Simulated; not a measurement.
input.yaml

```yaml
crystal:
  lattice:
    - [4.8198671501, 0.0, 0.0]
    - [0.0, 4.8198671501, 0.0]
    - [0.0, 0.0, 4.8198671501]
  atoms:
    - { symbol: Rh, position: [0.0, 1.0, 1.0] }
    - { symbol: Rh, position: [0.5, 0.5, 0.5] }
    - { symbol: Rh, position: [0.25, 1.0, 0.5] }
    - { symbol: Rh, position: [0.75, 0.0, 0.5] }
    - { symbol: Rh, position: [0.5, 0.25, 0.0] }
    - { symbol: Rh, position: [0.5, 0.75, 0.0] }
    - { symbol: Rh, position: [0.0, 0.5, 0.25] }
    - { symbol: Rh, position: [0.0, 0.5, 0.75] }
hamiltonian:
  xc: pbesol
  pseudopotentials:
    kind: paw
    paw:
      Rh: "pseudopotentials/Rh.paw"
basis:
  ecutwfc: 420
  fft_grid_basis: typed
kpoints:
  mp_grid: { grid: [7, 7, 7], shift: [0, 0, 0] }
magnetization:
  spin_polarized: false
scf:
  occupations: { method: fermi_dirac, width: 0.1 }
```

Output

```
Warning: the record states the generating functional pbe (its physics header spells it `PBE`), which answers neither for hamiltonian.xc's functional nor for the pbesol family's — results may be inconsistent (PPs are generated against a specific XC)
Engine: dft, aarch64-unknown-linux-gnu
Pseudopotentials: kind: paw
Pseudopotential: Rh, paw, valence charge 17, recommended cutoff 420 eV (normal) 
Functional definition: PBEsol
  exchange = pbesol_x
  correlation = pbesol_c
Crystal: 8 atoms, lattice volume = 111.971 Å³
Basis set: ecut = 420 eV, 2109 PW (Γ)
Bands: 82, of which v1, the nominal top of the filled ones, is band 68 counted from 1 (67 counted from 0)
Symmetry: 48 space group operations
Space group: Pm-3n (ITA 223), of the structure as read, at distance tolerance 4.8e-5 Å
k-points: 20 of 343
Non-local potential: Rh, projectors of the file, l = 0: 3, l = 1: 2, l = 2: 2, l = 3: 1
PAW form: soft (Blöchl's): semilocal exchange-correlation on the pseudo side does not see the compensation charge
PAW frozen core: Rh, regenerated for the run's functional, and the local potential with it (the file was generated under x = pbe(κ = 0.804, μ = 0.2195149727645171), c = pbe(β = 0.06672455060314922))
PAW one-centre angular grid: Rh, 590 points (default); XC on 64 Gauss nodes
Initial density: superposition of atomic densities (neutral atoms: chi_scale 0, normalization atom), corrected by the library's trained network
Initial wavefunctions: pseudopotential atomic-orbital guess
Functional: x = pbesol(κ = 0.804, μ = 0.12345679012345678), c = pbesol(β = 0.046)
SCF iter   1: F=—  HF=-50707.607858 eV  |F-HF|=—  |Δ(HF+E_count)|=         —  Δρ=1.49e-2  dr2=1.21e-1  ethr=1.77e-3  ⟨swp⟩=5.2  Hψ=5317  notcnv=0  defer=29
SCF iter   2: F=—  HF=-50707.591179 eV  |F-HF|=—  |Δ(HF+E_count)|=   1.67e-2  Δρ=6.50e-3  dr2=2.41e-2  ethr=8.87e-5  ⟨swp⟩=1.3  Hψ=2089  notcnv=0  defer=32
SCF iter   3: F=—  HF=-50707.584597 eV  |F-HF|=—  |Δ(HF+E_count)|=   6.58e-3  Δρ=1.02e-3  dr2=3.99e-4  ethr=1.77e-5  ⟨swp⟩=2.2  Hψ=2378  notcnv=0  defer=32
SCF iter   4: F=—  HF=-50707.584582 eV  |F-HF|=—  |Δ(HF+E_count)|=   1.50e-5  Δρ=1.16e-4  dr2=1.31e-5  ethr=2.94e-7  ⟨swp⟩=2.3  Hψ=2678  notcnv=0  defer=32
SCF iter   5: F=—  HF=-50707.584578 eV  |F-HF|=—  |Δ(HF+E_count)|=   4.21e-6  Δρ=3.51e-5  dr2=1.34e-6  ethr=9.61e-9  ⟨swp⟩=2.3  Hψ=3027  notcnv=0  defer=32
SCF iter   6: F=-50707.584578 eV  HF=-50707.584578 eV  |F-HF|=3.60e-8  |Δ(HF+E_count)|=   1.17e-7  Δρ=9.40e-6  dr2=6.44e-8  ethr=7.35e-11  ⟨swp⟩=2.0  Hψ=3947  notcnv=0
SCF 1 converged in 6 iterations: F = -50707.584578 eV  dr2 = 6.44e-8
SCF converged after 6 iterations
Free energy (F): -50707.584578 eV
Harris-Foulkes:  -50707.584578 eV  (|F-HF|=3.60e-8)
Internal energy: -50707.079997 eV  (E = F + TS)
E sigma→0 (E₀):  -50707.332287 eV
Entropy (-TS):   -0.504580 eV (-63.073 meV/atom)
Fermi energy:    21.771627 eV
--- Per-component energies (eV) ---
  E_band       = -752.373903
  E_kinetic    = 4588.380760
  E_local      = -12788.581601  (includes V_loc(G=0)·N_el)
  E_nonlocal   = 2858.292421
  E_hartree    = 4494.296782
  E_xc         = -1763.238760
  E_vxc        = -2221.498039  (∫ρ·V_xc dr)
  E_paw        = -28193.671354  (= ΣΔE_a)
  E_vpaw       = -2177.568910  (= ΣTr[D̂ρ^β])
  E_aug_tail   = 0.006626  (compensation charges beyond the density's cutoff)
  E_ewald      = -19904.774469
  E_core_change = 2.209598  (= ΣΔE_core)
  E_smearing   = -0.504580  (= −TS)
  E_closure    = -0.000000  (closes the sum)
  Σ components = -50707.584578   (vs F -50707.584578, Δ=0.00e0)
```

Command:

```sh
dft run input.yaml --threads 4 --pin off --max-ram 8192MiB --backend cpu --events-out ev --progress --plain --runs-dir out
```

On 4 threads of Arm Neoverse V1 (shared host) this took about 2.9 s of wall time and 9.4 s of CPU time, with 0.51 GiB at the peak.
